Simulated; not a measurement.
Computed with DFT PBE, scalar-relativistic, plane waves, PAW. All cells share a 420 eV cutoff and Γ-centred k meshes spaced at most about 0.3 Å⁻¹ (about 0.25 or finer for metals, 2π included). No spin polarisation.

All energies are static (0 K, no zero-point motion).

Problem. Order these relaxed structures of Si2P by energy, lowest first, with the energy over the lowest of them.
A. Space group I4/mmm (No. 139), tetragonal, a = 4.318 Å, c = 5.275 Å. Si has 4 P at 2.53 Å, 2 Si at 2.64 Å and 4 Si at 3.05 Å; P is surrounded by 8 Si at 2.53 Å.
B. Space group P4/nmm (No. 129), tetragonal, a = 3.444 Å, c = 8.332 Å. Around Si on a site of symmetry -4m2 lie 4 Si at 2.44 Å; around Si on a site of symmetry 4mm lie 5 P at 2.39–2.44 Å; P has 5 Si at 2.39–2.44 Å.

Solution. B (0 meV/atom), A (246 meV/atom). Counting P atoms around Si (those within 1.25 times the shortest such distance or 1.15 times the sum of covalent radii; the shortest distance is added where it is long for a bond; a slash parts the counts of unlike sites): B has Si 4 from 3.5 Å/5; A has Si 4. B holds Si–Si nets (shortest 2.44 Å); in A the shortest Si–Si distance is 2.64 Å, near bonding range too. Both come from invented guesses. The lowest form computed isn't among them: it has space group P-3m1 (No. 164), 22.4 Å³/atom and lies 0.39 eV/atom below the best shown. Even the lowest of the cells shown lies +0.33 eV/atom against the elements.

No dispersion correction is applied, so the spacing and binding between layers, chains or molecules are poorly described (P4/nmm), and this can change margins and order among such cells. In I4/mmm an odd number of electrons in the primitive cell allows no gap without spin; a larger cell or a magnetic state could open one. Cells relaxed within their symmetry can be saddle points. Some structure types and database cells were kept out of the candidates from the start, so a known form may be missing.
